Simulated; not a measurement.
## Al started on a Si site next to a N vacancy in β-Si3N4, 41 atoms, charge +2 (first site at 0.232, 0.406, 0.417 in fractions of the cell)

All numbers come from an electronic-structure code (PAW, plane waves, no spin–orbit coupling) at the single k point (¼, ¼, ¼) without its symmetry partners. The atoms were relaxed with PBEsol in a fixed cell; other functionals are single points on those atoms unless said otherwise. The valence top and gap of the host come from its small cell on a dense mesh, with the band extrema sought between the mesh points, lined up by the mean potential, PBEsol gap 4.19 eV, HSE06 gap 5.76 eV. The charge correction uses an assumed dielectric constant of 8.

Cell: a = 7.625 Å, b = 7.625 Å, c = 8.731 Å, α = 90.00°, β = 90.00°, γ = 120.00°.

Nearest atoms after relaxation, from the placed atom (for vacancies from the middle of the vacant sites): N at 1.76 Å, N at 1.76 Å, N at 1.82 Å, N at 2.50 Å, Si at 2.72 Å, Si at 2.73 Å, Si at 3.02 Å, Si at 3.02 Å.

Chemical potentials μ are those of reference phases of the elements at zero temperature by the same functional (the usual solids, diamond for C, grey Sn, and the molecules H2, N2, O2, F2, Cl2, Br2 and S8).

```tsv
functional	E(defect) − E(host) − Σ nμ + q·E_VBM (eV)	monopole (eV)	alignment (eV)	formation energy at E_F = VBM (eV)	moment (μB)	wall time, shared host
PBEsol	3.29	1.33	-0.67	3.95	0 (no spin)	48 s on 7 threads of Neoverse-V2 (relaxation)
HSE06	1.40	1.33	-0.60	2.13	0 (no spin)	37 s on 7 threads of Neoverse-V2
```

HSE06 one-electron levels near the gap (the ten most localised at most), from the host's valence top, not corrected for the charge's images:

```
level (eV)  spin  filling  atoms sharing it  element of the atom with most weight
      4.90  both     0.00              10.8                                    Si
      5.03  both     0.00              11.4                                    Al
```

All elements are taken at their own reference at once; growth conditions shift these energies, within the limits that competing phases set.

One k point and a cell of this size can leave errors of several tenths of an eV in such numbers.
